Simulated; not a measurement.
Theory: DFT PBE, scalar-relativistic, plane waves, PAW. All cells share a 420 eV cutoff and Γ-centred k meshes spaced about 0.3 Å⁻¹ or finer (0.25 for metals, 2π included). No spin polarisation.

Relaxed structures of La3Hf2O3, with energies over the first row. Coordination counts O atoms around Hf and La (those within 1.25 times the shortest such distance or 1.15 times the sum of covalent radii, 1.27 where that leaves under three; the shortest distance is added where it exceeds 1.18 times the sum of covalent radii; a slash parts the counts of unlike sites).

```csv
#,form,sites,V (Å³/atom),coordination,ΔE (meV/atom)
1,R-3m,La 9e; Hf 6c; O 9d,20.9,"La 4, Hf 3",0
2,R-3m,"La 3b, 6c; Hf 6c; O 9e",26.9,"La 6 from 3.8 Å/6+3 from 3.9 Å, Hf 3",287
```

A further structure, relaxed alike:

```
CELL_PARAMETERS angstrom
3.70999 2.14196 3.76702
-3.70999 2.14196 3.76702
0.00000 -4.28393 3.76702
ATOMIC_POSITIONS crystal
La 0.43756 0.91208 0.43756
La 0.43756 0.43756 0.91208
La 0.91208 0.43756 0.43756
Hf 0.08829 0.08829 0.08829
Hf 0.83712 0.83712 0.83712
O 0.64850 0.13006 0.64850
O 0.64850 0.64850 0.13006
O 0.13006 0.64850 0.64850
```

Question: Where does it fall in the ranking, and at what energy?

Answer: It falls between rows 1 and 2, 256 meV/atom above row 1, with space group R3m (No. 160) and 22.5 Å³/atom. Counting O atoms around Hf and La, this cell has La 3, Hf 3/9 from 3.8 Å and row 1 has La 4, Hf 3. La has 3 O at 2.41–2.53 Å, 1 Hf at 2.99 Å, 1 Hf at 3.40 Å, 2 La at 3.52 Å, 2 Hf at 3.85 Å, 2 La at 3.90 Å and 2 Hf at 4.12 Å; Hf on its first site is surrounded by 1 Hf at 2.84 Å, 3 La at 2.99 Å, 9 O at 3.76–3.77 Å and 6 La at 4.12 Å; around Hf on its second site lie 3 O at 2.09 Å, 1 Hf at 2.84 Å, 3 La at 3.40 Å and 6 La at 3.85 Å; O has 1 Hf at 2.09 Å and 3 La at 2.41–2.53 Å.

Spin–orbit coupling, which can matter for Hf, is left out. In R-3m at 20.9 Å³/atom, R3m, R-3m at 26.9 Å³/atom an odd number of electrons in the primitive cell allows no gap without spin; a larger cell or a magnetic state could open one. A magnetic state wasn't ruled out in cells without spin, among them R-3m at 20.9 Å³/atom, R3m, R-3m at 26.9 Å³/atom. Cells relaxed within their symmetry can be saddle points.

Wall time of the runs, where recorded: PBE cell relaxation (3 runs, 8 atoms), 3 to 7.3 min each on one thread; PBE phonon run, 6.6 min on 3 threads. They ran on Arm Neoverse V2. Launch command of the longest: `dft run input.yaml --threads 1 --pin off --max-ram 2560MiB --backend cpu --events-out ev --progress --plain --runs-dir out`. Each time covers all that its run computed. The hosts were shared, and the program was a development build.
